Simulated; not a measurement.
# Zn$_{4}$Se$_{3}$S (P-4m2) at 2 levels of theory

One geometry, relaxed with PBE; plane waves with PAW potentials, scalar-relativistic. No spin polarisation. Gaps are the least over mesh and band path; pressure is positive in compression.

```cif
data_structure
_symmetry_space_group_name_H-M 'P-4m2'
_symmetry_Int_Tables_number 115
_cell_length_a 4.0031
_cell_length_b 4.0031
_cell_length_c 11.3162
_cell_angle_alpha 90.000
_cell_angle_beta 90.000
_cell_angle_gamma 90.000
_cell_volume 181.34
loop_
_atom_site_label
_atom_site_type_symbol
_atom_site_symmetry_multiplicity
_atom_site_Wyckoff_symbol
_atom_site_fract_x
_atom_site_fract_y
_atom_site_fract_z
_atom_site_occupancy
Zn1 Zn 2 g 0.50000 0.00000 0.88484 1
Zn2 Zn 2 g 0.50000 0.00000 0.37156 1
Se1 Se 2 f 0.50000 0.50000 0.24342 1
Se2 Se 1 d 0.00000 0.00000 0.50000 1
S1 S 1 a 0.00000 0.00000 0.00000 1
```

| level | cutoff (eV) | k mesh | gap (eV) | pressure (GPa) |
| --- | --- | --- | --- | --- |
| PBE | 420 | 8×8×4 | 1.30 | 0.0 |

Q: What comes out on the same cell with r2SCAN?

A:
| level | cutoff (eV) | k mesh | gap (eV) | pressure (GPa) |
| --- | --- | --- | --- | --- |
| r2SCAN | 500 | 8×8×4 | 1.86 | -2.2 |

It was reached by relaxing an invented guess, and it needn't be the stable form of this composition.

Wall times with 8 atoms in the input, where recorded: PBE cell relaxation, 6.9 min; PBE single point, 11 min; r2SCAN single point, 13 min. They ran on one thread of AMD EPYC (Zen 3). Each time covers all that its run computed. The hosts were shared, so the times are rough. The program was a development build.
